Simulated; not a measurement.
RbBe2F5: settings compared

Input:

```yaml
crystal:
  lattice:
    - [4.01708607, 2.36117644, -0.04138413]
    - [4.08068584, -2.40578584, -0.03259887]
    - [0.1653078, -0.02366383, -6.17236196]
  atoms:
    - { symbol: F, position: [0.294852, 0.32085, 0.195581] }
    - { symbol: F, position: [0.557155, 0.93126, 0.458148] }
    - { symbol: Be, position: [0.694102, 0.638081, 0.581512] }
    - { symbol: F, position: [0.623498, 0.690138, 0.812368] }
    - { symbol: F, position: [0.035274, 0.356351, 0.52211] }
    - { symbol: Be, position: [0.367702, 0.259145, 0.453295] }
    - { symbol: F, position: [0.476746, 0.478816, 0.51613] }
    - { symbol: Rb, position: [0.016068, 0.979853, 0.992766] }
kpoints:
  mp_grid: { grid: [5, 4, 3], shift: [0.5, 0.5, 0.0] }
magnetization:
  spin_polarized: false
scf:
  occupations: { method: fermi_dirac }
hamiltonian:
  pseudopotentials: { kind: paw }
  xc: r2scan
basis:
  ecutwfc: 500
output:
  forces: true
  stress: true
  eigenvalues: true
```

The command:

```bash
dft run input.yaml --threads 1 --pin off --max-ram 2560MiB --backend cpu --events-out ev --progress --plain --runs-dir out
```

Origin of the cell: a known structure type with other elements, at an estimated volume, so it need not be a known compound.

The smearing width isn't typed, so it takes its default of 0.1 eV.

Output of this run (shortened):

```
Pseudopotentials: kind: paw
Pseudopotential: F, paw, valence charge 7, recommended cutoff 500 eV (meta_gga), F.paw
Pseudopotential: Be, paw, valence charge 2, recommended cutoff 500 eV (meta_gga), Be.paw
Pseudopotential: Rb, paw, valence charge 9, recommended cutoff 500 eV (meta_gga), Rb.paw
Functional definition: r2SCAN
  exchange = r2scan_x(k0 = k0, k1 = k1, a1 = a1)
  correlation = r2scan_c
Crystal: 8 atoms, lattice volume = 119.095 Å³
Basis set: ecut = 500 eV, 3039 PW (Γ), exchange–correlation on 144×144×192 points (64 copies of the dense FFT grid, shifted against one another)
Bands: 32, of which v1, the nominal top of the filled ones, is band 24 counted from 1 (23 counted from 0)
Symmetry: 1 space group operations
[… 11 lines left out …]
Initial density: superposition of atomic densities (neutral atoms: chi_scale 0, normalization atom), corrected by the library's trained network
Functional: x = r2scan, c = r2scan; τ floored in thin density (d = 2e-4 eV/Å³)
SCF iter   1: F=—  HF=-7524.457531 eV  Δρ=7.97e-3  dr2=6.40e-2  dr2_τ=3.71e-1  defer=6
SCF iter   2: F=—  HF=-7524.768509 eV  Δρ=3.77e-3  dr2=7.52e-3  dr2_τ=1.71e-3  defer=70
SCF iter   3: F=—  HF=-7524.770032 eV  Δρ=1.42e-3  dr2=1.27e-3  dr2_τ=2.38e-4  defer=40
SCF iter   4: F=—  HF=-7524.769990 eV  Δρ=3.35e-4  dr2=7.49e-5  dr2_τ=1.09e-5  defer=40
SCF iter   5: F=—  HF=-7524.769986 eV  Δρ=8.51e-5  dr2=6.46e-6  dr2_τ=1.08e-6  defer=40
SCF iter   6: F=—  HF=-7524.769992 eV  Δρ=2.13e-5  dr2=4.73e-7  dr2_τ=4.45e-8  defer=40
SCF iter   7: F=—  HF=-7524.769992 eV  Δρ=1.30e-5  dr2=1.15e-7  dr2_τ=1.21e-8
SCF iter   8: F=-7524.769993 eV  HF=-7524.769993 eV  Δρ=2.09e-6  dr2=4.85e-9  dr2_τ=5.91e-10
SCF 1 converged in 8 iterations: F = -7524.769993 eV  dr2 = 4.85e-9
SCF converged after 8 iterations
Free energy (F): -7524.769993 eV
Harris-Foulkes:  -7524.769993 eV  (|F-HF|=3.70e-9)
Internal energy: -7524.769993 eV  (E = F + TS)
E sigma→0 (E₀):  -7524.769993 eV
Fermi energy:    3.504295 eV
--- Per-component energies (eV) ---
  E_band       = -418.674154
  E_kinetic    = 1290.882174
  E_local      = -4450.637512  (includes V_loc(G=0)·N_el)
  E_nonlocal   = 548.392771
  E_hartree    = 1656.619397
  E_xc         = -561.913208
  E_vxc        = -782.047781  (∫ρ·V_xc dr)
  E_paw        = -3776.150563  (= ΣΔE_a)
  E_vpaw       = -392.622069  (= ΣTr[D̂ρ^β])
  E_aug_tail   = 0.005221  (compensation charges beyond the density's cutoff)
  E_vtau       = 54.111979  (kinetic-family band-sum trace: ∫τ·v_τ [+ j·A + Jᵃ·Aᵃ] dr)
  E_ewald      = -2231.640333
  E_core_change = -0.327939  (= ΣΔE_core)
  E_smearing   = -0.000000  (= −TS)
  Σ components = -7524.769993   (vs F -7524.769993, Δ=0.00e0)
--- Forces (eV/Å), atoms counted from 1 ---
  atom   1  F      0.558553     0.069140     0.522154
  atom   2  F      0.033247     3.213765     0.667099
  atom   3  Be    -2.138394     1.576467    -0.883069
  atom   4  F      0.657491     0.184792    -1.101259
  atom   5  F     -1.337228    -1.706585    -1.842672
  atom   6  Be     1.020981    -2.974598     3.744587
  atom   7  F      1.325315    -0.187660    -0.778394
  atom   8  Rb    -0.119974    -0.175337    -0.328423
  max |Σ_I F_I| component: 2.37e-5 eV/Å
--- Stress (GPa, compression-positive) ---
        9.622513      -2.174084       1.717066
       -2.174170      12.818035      -0.259223
        1.717093      -0.259115       6.350988
  P = ⅓ Tr σ = 9.5972 GPa (95.972 kbar)
```

The same input was run again with these changes:

1. `basis.xc_grid` default → 2; `scf.mixing.algorithm` default → broyden; `scf.mixing.beta` default → 0.05
2. `basis.xc_grid` default → 4
3. `hamiltonian.dispersion` default → d4; `scf.mixing.algorithm` default → anderson; `scf.mixing.beta` default → 0.2
4. `scf.convergence.dr2_threshold` default → 1.0e-08

```csv
run,end,SCF iterations,P (GPa),max force component (eV/Å),moment (μB),ΔE(σ→0) (meV/atom)
base,converged,8,9.60,3.745,–,0
1,converged,14,9.60,3.745,–,0.00
2,converged,8,9.60,3.745,–,0.00
3,converged,11,9.30,3.745,–,–
4,converged,8,9.60,3.745,–,0.00
```

Energies are compared only where functional, datasets, charge and starting cell are the same.

The base run took 30 s on 1 thread of Arm Neoverse V2, with other jobs on the host, peak memory 0.59 GiB, from the program's own first density.
